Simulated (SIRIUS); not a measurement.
# TaP under changes of volume

One of the cells (22.074 Å³/atom); the others are scaled copies at fixed shape and fractional positions:

```xyz
2
Lattice="0.0000 2.8052 2.8052 2.8052 0.0000 2.8052 2.8052 2.8052 0.0000" Properties=species:S:1:pos:R:3 pbc="T T T"
Ta    0.0000    0.0000    0.0000
P     4.2078    4.2078    4.2078
```

The cell was built by a generator and needn't be a form met in nature.

* Program: SIRIUS 7.12.0
* Functional: PBE
* Potentials or basis: PseudoDojo 0.4.1 PBE standard (scalar relativistic)
* Cutoff: 807 eV
* Density cutoff: 3227 eV
* k mesh: 8 × 8 × 8
* Occupations: fermi-dirac, width 0.05 eV
* Spin: no spin polarisation

```tsv
volume (Å³/atom)	energy over the lowest point (meV/atom)	pressure (GPa)
20.343	28.58	8.4
20.776	10.33	5.3
21.209	0.00	2.5
22.074	0.17	-2.3
22.507	9.35	-4.4
22.940	?	?
```

Question: What does the run at 22.940 Å³/atom give?

Answer: Energy over the lowest point 23.84 meV/atom; pressure -6.2 GPa.

Worked out: A Birch-Murnaghan fit of order 3 (a polynomial in V^(-2/3)) to the other rows has its minimum at 21.63 Å³/atom with B0 = V·E''(V) = 120 GPa and B' = 4.0. It gives 23.84 meV/atom at 22.940 Å³/atom, against the run's 23.84, and -dE/dV = -6.3 GPa, against -6.2.

Energies are extrapolated to zero smearing.

Run times: 6 timed runs behind this (PBE single point; inputs of 2 atoms) needed 14 to 16 s of wall time each (median 15 s), on one thread of Intel Xeon 6975P-C (Granite Rapids). The hosts were shared, so the times are rough.
